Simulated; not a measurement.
## Is this Cd4Te3Se structure stable?

The structure comes from a generated guess, relaxed at this level; another structure or a mixture of phases may lie lower.

These are results of DFT PBE, scalar-relativistic, plane waves, PAW, not measurements. Settings of the last relaxation (8-atom cell): 420 eV, 6×6×6 k points, Gaussian smearing of 0.02 eV, no spin polarisation.

```
Cd Te Se
1.0
     6.51514    0.00000    0.00000
     0.00000    6.51514    0.00000
     0.00000    0.00000    6.51514
Cd Te Se
4 3 1
Direct
  0.25871 0.74129 0.25871
  0.25871 0.25871 0.74129
  0.74129 0.74129 0.74129
  0.74129 0.25871 0.25871
  0.50000 0.00000 0.00000
  0.00000 0.00000 0.50000
  0.00000 0.50000 0.00000
  0.50000 0.50000 0.50000
```

The zero of energy is the elements' standard structures at the same level; no fitted shifts are applied.

**Question.** These tests were run: energy against the elements; random kick, then relaxation without symmetry; phonons at Γ; elastic tensor. What do they show?

**Answer.**

| test | result |
| --- | --- |
| energy against the elements | −0.497 eV/atom |
| random kick, then relaxation without symmetry | returns |
| phonons at Γ | lowest optical mode 36 cm⁻¹ |
| elastic tensor | least eigenvalue 17 GPa |

It fails none of these tests. Other phases of the system weren't compared here, so this isn't yet thermodynamic stability. Phonons away from Γ weren't computed.

These runs have no spin–orbit coupling, which can matter for Te. The reference forms of Se and Te are held partly by dispersion forces, which this level lacks. The kick test ran on a coarse mesh. The run for the phonons used a 6×6×6 k mesh. The run for the elastic tensor used a 6×6×6 k mesh.

Wall-clock times, where recorded: PBE single point (8 atoms), 2.1 s; PBE cell relaxation (8 atoms), 11 s; PBE elastic-constant run (8 atoms), 6.2 min; PBE phonon run, 9.9 min. They ran on 4 threads of Intel Xeon 6975P-C (Granite Rapids). Launch command: `dft run input.yaml --threads 4 --pin off --max-ram 8192MiB --backend cpu --events-out ev --progress --plain --runs-dir out`. This isn't a like-for-like benchmark. The hosts were shared with other jobs. The program was a development build.
